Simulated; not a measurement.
This trial cell of Sn₅Ge₂Se was written down by chemical analogy (R-3m, No. 166). Its size is a guess.

```cif
data_structure
_symmetry_space_group_name_H-M 'R-3m:H'
_symmetry_Int_Tables_number 166
_cell_length_a 4.1200
_cell_length_b 4.1200
_cell_length_c 40.3000
_cell_angle_alpha 90.000
_cell_angle_beta 90.000
_cell_angle_gamma 120.000
_cell_volume 592.42
loop_
_atom_site_label
_atom_site_type_symbol
_atom_site_symmetry_multiplicity
_atom_site_Wyckoff_symbol
_atom_site_fract_x
_atom_site_fract_y
_atom_site_fract_z
_atom_site_occupancy
Sn1 Sn 6 c 0.33333 0.66667 0.04167 1
Sn2 Sn 6 c 0.00000 0.00000 0.12500 1
Sn3 Sn 3 b 0.33333 0.66667 0.16667 1
Ge1 Ge 6 c 0.66667 0.33333 0.08333 1
Se1 Se 3 a 0.00000 0.00000 0.00000 1
```

Computed with DFT PBE, scalar-relativistic, plane waves, PAW. Cutoff 420 eV, Gaussian smearing, Γ-centred meshes. Cell and atoms relax first on a coarse mesh, the cell is then made exact in the group found at 0.06 to 0.08 Å, and last on a converged mesh; the steps can't lower the symmetry of their start. No spin polarisation.

A guess keeps its type if space group and coordination stay and the shape of the cell changes little (axis ratios within about 15 %, angles within 6°); the volume may change.

Question: Does it keep its structure type, or change into something else?

Answer: It keeps its type. The symmetry stays R-3m (No. 166). The volume per atom grows by 7.1 %, from 24.7 to 26.4 Å³. The shortest distance goes from 2.91 Å (Sn–Ge, Sn–Se and Sn–Sn) to 2.80 Å (Sn–Ge). The ratio c/a of the conventional cell changes by a factor of 1.04. Counting neighbours within 15 % of an atom's shortest distance, the start has Ge 6, Se 6, Sn 6 and the end Ge 6, Se 6, Sn 6.

Formation energies are uncorrected and refer to the elements' standard structures at the same level. The references include grey tin.

Question: At what energy does it end?

Answer: +0.01 eV/atom. The formation energy is too near zero to say whether this cell lies below the elements.

The last run used a 12×12×12 mesh for its 8-atom cell and Gaussian smearing of 0.10 eV. For metals, differences of a few meV/atom aren't resolved. The reference form of Se is held partly by dispersion forces, which this level lacks. A structure relaxed within its symmetry needn't be a true minimum.

Of two of the runs behind this (PBE cell relaxation; inputs of 8 atoms), the shorter needed 26 s of wall time and the longer 13 min, on one thread of Intel Xeon 6975P-C (Granite Rapids). Launch command: `dft run input.yaml --threads 1 --pin off --max-ram 2560MiB --backend cpu --events-out ev --progress --plain --runs-dir out`. The hosts were shared, and the program was a development build.
